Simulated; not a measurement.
# IrPt2: which arrangement of Ir and Pt?

Method: DFT PBE, scalar-relativistic, plane waves, PAW. All cells share a 420 eV cutoff and Γ-centred k meshes spaced about 0.3 Å⁻¹ or finer (0.25 for metals, 2π included). Cells run with spin keep no moment; the others have no spin polarisation.

Temperature and zero-point effects are left out. Each row is a relaxed arrangement of Ir and Pt on shared sites of the fcc type. The column n gives the unlike atoms among the 12 nearest shared sites, averaged over those sites; energies count from the lowest row.

| row | space group | source | atoms | n (of 12) | V (Å³/atom) | gap on mesh (eV) | ΔE (meV/atom) |
| --- | --- | --- | --- | --- | --- | --- | --- |
| 1 | P-3m1 (No. 164) | invented | 6 | 2.00 | 15.26 | 0 | 3 |
| 2 | P4/nmm (No. 129) | invented | 6 | 2.67 | 15.26 | 0 | 0 |
| 3 | P-3m1 (No. 164) | invented | 3 | 4.00 | 15.26 | 0 | ? |
| 4 | I4/mmm (No. 139) | invented | 3 | 5.33 | 15.27 | 0 | 67 |
| 5 | Immm (No. 71) | invented | 3 | 6.67 | 15.24 | 0 | 81 |

The cell of row 3:

```cif
data_structure
_symmetry_space_group_name_H-M 'P-3m1'
_symmetry_Int_Tables_number 164
_cell_length_a 2.7953
_cell_length_b 2.7953
_cell_length_c 6.7642
_cell_angle_alpha 90.000
_cell_angle_beta 90.000
_cell_angle_gamma 120.000
_cell_volume 45.77
loop_
_atom_site_label
_atom_site_type_symbol
_atom_site_symmetry_multiplicity
_atom_site_Wyckoff_symbol
_atom_site_fract_x
_atom_site_fract_y
_atom_site_fract_z
_atom_site_occupancy
Ir1 Ir 1 a 0.00000 0.00000 0.00000 1
Pt1 Pt 2 d 0.33333 0.66667 0.32843 1
```

Task: Fit ΔE against n, as a model with nearest pairs alone would have it, and estimate the missing value.

Result: Over the 4 rows the mean n is 4.1675 and the mean energy is 37.8 meV/atom. The sums of products of deviations are S_xx = 14.55 and S_xy = 274.1, so the slope is 274.1/14.55 = 18.84 (r = 0.98, rms misfit 7 meV/atom). At 4.00 the line gives 37.8 + (18.84) × (4.00 − 4.1675) = 35 meV/atom. The computed value is 54 meV/atom, so the line is off by -19 meV/atom, more than the largest miss among the fitted rows (10 meV/atom), so the trend is a weak guide for this row. Series like this were kept mostly where the rows, the open one included, follow a line; many others don't. The slope is positive: unlike neighbours cost energy, so like atoms tend to gather.

For metals, differences of a few meV/atom aren't resolved. Spin–orbit coupling, which can matter for Ir and Pt, is left out. Only small cells were tried; in real samples the shared sites are often disordered. Some types were kept out of the candidates beforehand, so the set may lack a known form.

Wall times, where recorded: PBE cell relaxation (10 runs, 3 to 6 atoms), 6.4 s to 2 min each on one thread; PBE phonon run, 23 min on 3 threads. They ran on Intel Xeon Platinum 8488C (Sapphire Rapids). Launch command of the longest: `dft run input.yaml --threads 3 --pin off --max-ram 7680MiB --backend cpu --events-out ev --progress --plain --runs-dir out`. The times give a sense of scale, and aren't a controlled comparison. The hosts were shared, so the times are rough. The program was a development build.
